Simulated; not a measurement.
**Bands of TlBr**

```
Tl Br
1.0
     0.00000    3.38740    3.38740
     3.38740    0.00000    3.38740
     3.38740    3.38740    0.00000
Tl Br
1 1
Direct
  0.00000 0.00000 0.00000
  0.50000 0.50000 0.50000
```

Atoms are numbered in the order listed.

Conventional cell: a = 6.775 Å, b = 6.775 Å, c = 6.775 Å, α = 90.00°, β = 90.00°, γ = 90.00°. Around Tl (atom 1) lie 6 Br at 3.39 Å. Around Br (atom 2) lie 6 Tl at 3.39 Å.

The cell was built from the rocksalt type and relaxed in the same program, and has space group Fm-3m; it needn't be a known or the stable phase.

No spin–orbit coupling, which matters for the heavy atoms here.

All numbers below come from an electronic-structure code, DFT, PBE, all-electron LAPW, scalar-relativistic.

The runs use a Γ-centred 12×12×12 k mesh, Fermi–Dirac smearing of 0.05 eV, basis error target 1 meV/atom, no spin polarisation.

Points in fractions of the reciprocal vectors of this cell: Γ (0, 0, 0), X (0.5, 0, 0.5), U (0.625, 0.25, 0.625), K (0.375, 0.375, 0.75), L (0.5, 0.5, 0.5), W (0.5, 0.25, 0.75). The path joins them by straight lines in the order Γ–X–U–K–Γ–L–W–X; legs that retrace an earlier one aren't tabulated. Energies are in eV from the top of the valence band.

Problem. Is there a gap, and where are the band edges?

Solution. 2.30 eV, direct at L (0.5, 0.5, 0.5).

Problem. List the levels between -20 and 8 eV at the symmetry points.

Solution. 
Γ: -13.55, -9.94 (×3), -9.93 (×2), -4.09, -1.42 (×3), 6.12 (×3)
X: -13.44, -9.95, -9.92, -9.91 (×2), -9.85, -3.79, -2.67, -1.91 (×2), 5.16, 5.86 (×2), 6.03
U: -13.43, -9.94, -9.93, -9.92, -9.91, -9.87, -4.26, -2.46, -1.68, -1.21, 4.18, 5.05, 5.13, 7.54
K: -13.43, -9.94, -9.93, -9.92, -9.91, -9.87, -4.26, -2.46, -1.68, -1.21, 4.18, 5.05, 5.13, 7.54
L: -13.42, -9.96 (×2), -9.94, -9.91 (×2), -4.90, -1.29 (×2), 0.00, 2.30, 4.23 (×2)
W: -13.43, -9.94, -9.93 (×2), -9.91, -9.86, -4.22, -2.30 (×2), -0.74, 3.95, 5.04 (×2)

Kohn–Sham gaps of semilocal functionals usually fall short of measured ones.

The run behind this (2 atoms in its input) needed 21 s (wall time) on one thread (processor not recorded). The command was `dft run input.yaml --threads 1 --pin off --max-ram 2048MiB --backend cpu --events-out ev --progress --plain --runs-dir out`. The program was a development build.
